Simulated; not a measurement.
A trial cell of Sc3B2P, before relaxation:

```cif
data_structure
_symmetry_space_group_name_H-M 'P4/mmm'
_symmetry_Int_Tables_number 123
_cell_length_a 4.8060
_cell_length_b 4.8060
_cell_length_c 4.7883
_cell_angle_alpha 90.000
_cell_angle_beta 90.000
_cell_angle_gamma 90.000
_cell_volume 110.60
loop_
_atom_site_label
_atom_site_type_symbol
_atom_site_symmetry_multiplicity
_atom_site_Wyckoff_symbol
_atom_site_fract_x
_atom_site_fract_y
_atom_site_fract_z
_atom_site_occupancy
Sc1 Sc 1 a 0.00000 0.00000 0.00000 1
Sc2 Sc 2 e 0.00000 0.50000 0.50000 1
B1 B 2 h 0.50000 0.50000 0.79046 1
P1 P 1 b 0.00000 0.00000 0.50000 1
```

These are results of an electronic-structure code, DFT PBE, scalar-relativistic, plane waves, PAW, not measurements. Cutoff 420 eV, Gaussian smearing, Γ-centred meshes. Cell and atoms relax first on a coarse mesh and then on a finer one. In between, the cell is made exact in the group found at 0.06 Å. In metals the finer mesh still leaves noise of several meV/atom or more. The steps can't lower the symmetry of their start. No spin polarisation in the relaxation; trial moments died out in a coarse test.

A guess keeps its type if space group and coordination stay and the shape of the cell changes little (axis ratios within about 15 %, angles within 6°); the volume may change.

Question: Does this structure survive the relaxation?

Answer: It keeps its type. The symmetry stays P4/mmm (No. 123). The volume per atom grows by 0.8 %, from 18.4 to 18.6 Å³. The shortest distance goes from 2.01 Å (B–B) to 1.59 Å (B–B). The ratio c/a of the conventional cell changes by a factor of 1.07. Counting neighbours within 15 % of an atom's shortest distance, the start has B 1, P 6, Sc 2 and the end B 1, P 6, Sc 2.

The last run used an 8×8×8 mesh for its 6-atom cell and Gaussian smearing of 0.10 eV. Symmetry constrained the relaxation, so the result can be a saddle point. Another cell of Sc3B2P relaxed alike, in R-3m, lies 119 meV/atom lower, so this cell isn't the stable form at this level.

Wall times with 6 atoms in the input, where recorded: PBE single point (2 runs), 8.1 to 36 s each; PBE cell relaxation (3 runs), 1.7 to 5.4 min each. They ran on one thread of Intel Xeon at 2.5 GHz (Skylake/Cascade Lake). Launch command: `dft run input.yaml --threads 1 --pin off --max-ram 2560MiB --backend cpu --events-out ev --progress --plain --runs-dir out`. The times give a sense of scale, and aren't a controlled comparison. The hosts were shared with other jobs. The program was a development build.
